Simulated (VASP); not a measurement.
Set up this calculation in VASP 6.6.1, as the native input.

```
Task                    : density of states
Functional              : PBE
Potentials or basis     : VASP PAW PBE potentials, release 64 (Sc_sv, S)
Cutoff                  : 520 eV
k mesh                  : 14 × 14 × 14
Occupations             : gaussian, width 0.1 eV
Spin                    : no spin polarisation
k mesh for the DOS      : 21 × 21 × 21
Occupations for the DOS : tetrahedron
Further INCAR settings  : ALGO = Fast; EDIFF = 1e-06; NBANDS = 16
```

Crystal: ScS.

```
Sc S
1.0
     0.00000    2.61099    2.61099
     2.61099    0.00000    2.61099
     2.61099    2.61099    0.00000
Sc S
1 1
Direct
  0.50000 0.50000 0.50000
  0.00000 0.00000 0.00000
```

The cell was built by a generator and needn't be a form met in nature.

The input as run:

POSCAR

```
ScS                                     
1.0
    0.0000000000      2.6109903417      2.6109903417
    2.6109903417      0.0000000000      2.6109903417
    2.6109903417      2.6109903417      0.0000000000
  Sc              S             
     1     1
Direct
     0.5000000000000000    0.5000000000000000    0.5000000000000000
     0.0000000000000000    0.0000000000000000    0.0000000000000000
```

INCAR.step1

```
SYSTEM = ScS
PREC = Accurate
ENCUT = 520
EDIFF = 1E-6
ISMEAR = 0
SIGMA = 0.1
LREAL = .FALSE.
LASPH = .TRUE.
NELM = 60
ALGO = Fast
ISIF = 2
LWAVE = .FALSE.
LCHARG = .TRUE.
LMAXMIX = 4
GGA = PE
NBANDS = 16
```

KPOINTS.step1

```
regular mesh
0
G
  14 14 14
  0 0 0
```

INCAR.step2

```
SYSTEM = ScS
PREC = Accurate
ENCUT = 520
EDIFF = 1E-6
ISMEAR = -5
SIGMA = 0.1
LREAL = .FALSE.
LASPH = .TRUE.
NELM = 60
ALGO = Fast
ISIF = 2
LWAVE = .FALSE.
LCHARG = .FALSE.
LMAXMIX = 4
GGA = PE
LORBIT = 10
NBANDS = 16
NEDOS = 2001
ICHARG = 11
```

KPOINTS.step2

```
regular mesh
0
G
  21 21 21
  0 0 0
```

Potentials or basis: VASP PAW PBE potentials, release 64 (Sc_sv, S).

Launch:

```sh
$ cat potpaw_PBE.64/Sc_sv/POTCAR potpaw_PBE.64/S/POTCAR > POTCAR
$ cp INCAR.step1 INCAR
$ cp KPOINTS.step1 KPOINTS
$ mpirun -np 1 vasp_std > vasp.out
$ cp INCAR.step2 INCAR
$ cp KPOINTS.step2 KPOINTS
$ mpirun -np 1 vasp_std > vasp.out
```

Results of the run:

The valence electrons inside the program's atomic spheres are Sc 9.45; S 3.79.

Wall time 100 s on 1 thread of Intel(R) Xeon(R) Platinum 8488C (Sapphire Rapids) (shared host), peak memory 0.27 GiB.
